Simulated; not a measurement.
Method: DFT PBE, scalar-relativistic, plane waves, PAW. Cutoff 420 eV, Γ-centred meshes of about 0.25 Å⁻¹ or finer for metals and 0.3 Å⁻¹ for insulators (2π included), Gaussian smearing. No spin polarisation.

Temperature and zero-point effects are left out.

Two relaxed structures of TaIn₄:

A.

```cif
data_structure
_symmetry_space_group_name_H-M 'P4/mcc'
_symmetry_Int_Tables_number 124
_cell_length_a 6.6798
_cell_length_b 6.6798
_cell_length_c 5.6197
_cell_angle_alpha 90.000
_cell_angle_beta 90.000
_cell_angle_gamma 90.000
_cell_volume 250.75
loop_
_atom_site_label
_atom_site_type_symbol
_atom_site_symmetry_multiplicity
_atom_site_Wyckoff_symbol
_atom_site_fract_x
_atom_site_fract_y
_atom_site_fract_z
_atom_site_occupancy
Ta1 Ta 2 a 0.00000 0.00000 0.25000 1
In1 In 8 m 0.33994 0.78726 0.50000 1
```

B.

```cif
data_structure
_symmetry_space_group_name_H-M 'Im-3m'
_symmetry_Int_Tables_number 229
_cell_length_a 6.5678
_cell_length_b 6.5678
_cell_length_c 6.5678
_cell_angle_alpha 90.000
_cell_angle_beta 90.000
_cell_angle_gamma 90.000
_cell_volume 283.31
loop_
_atom_site_label
_atom_site_type_symbol
_atom_site_symmetry_multiplicity
_atom_site_Wyckoff_symbol
_atom_site_fract_x
_atom_site_fract_y
_atom_site_fract_z
_atom_site_occupancy
Ta1 Ta 2 a 0.00000 0.00000 0.00000 1
In1 In 8 c 0.25000 0.75000 0.25000 1
```

Question: Which form is favoured at zero pressure, and by what margin per atom?

Answer: B is lower, by 101 meV/atom. A has space group P4/mcc (No. 124), 25.1 Å³/atom and no gap on its mesh; B has space group Im-3m (No. 229), 28.3 Å³/atom and no gap. Counting all near atoms (those within 1.25 times the shortest distance at each site; a plus sign parts nearer from farther groups), A has Ta 10, In 6+3 and B has Ta 8, In 2+6. The lower one is the more open, so pressure narrows the difference. Even the lower one lies +0.16 eV/atom against the reference forms of the elements (uncorrected), so neither is stable at this level. Both come from trial cells of a structure search, whose lowest cell (P4/nmm, 25.1 Å³/atom) lies 57 meV/atom below the lower of the two.

These runs have no spin–orbit coupling, which can matter for Ta. Cells relaxed within their symmetry can be saddle points. Some structure types and database cells were kept out of the candidates from the start, so a known form may be missing.

Run times: 3 of the runs behind this (PBE cell relaxation; inputs of 5 to 10 atoms) took 17 s to 11 min of wall time each, on one thread of Arm Neoverse V2. Launch command: `dft run input.yaml --threads 1 --pin off --max-ram 2560MiB --backend cpu --events-out ev --progress --plain --runs-dir out`. The hosts were shared, and the program was a development build.
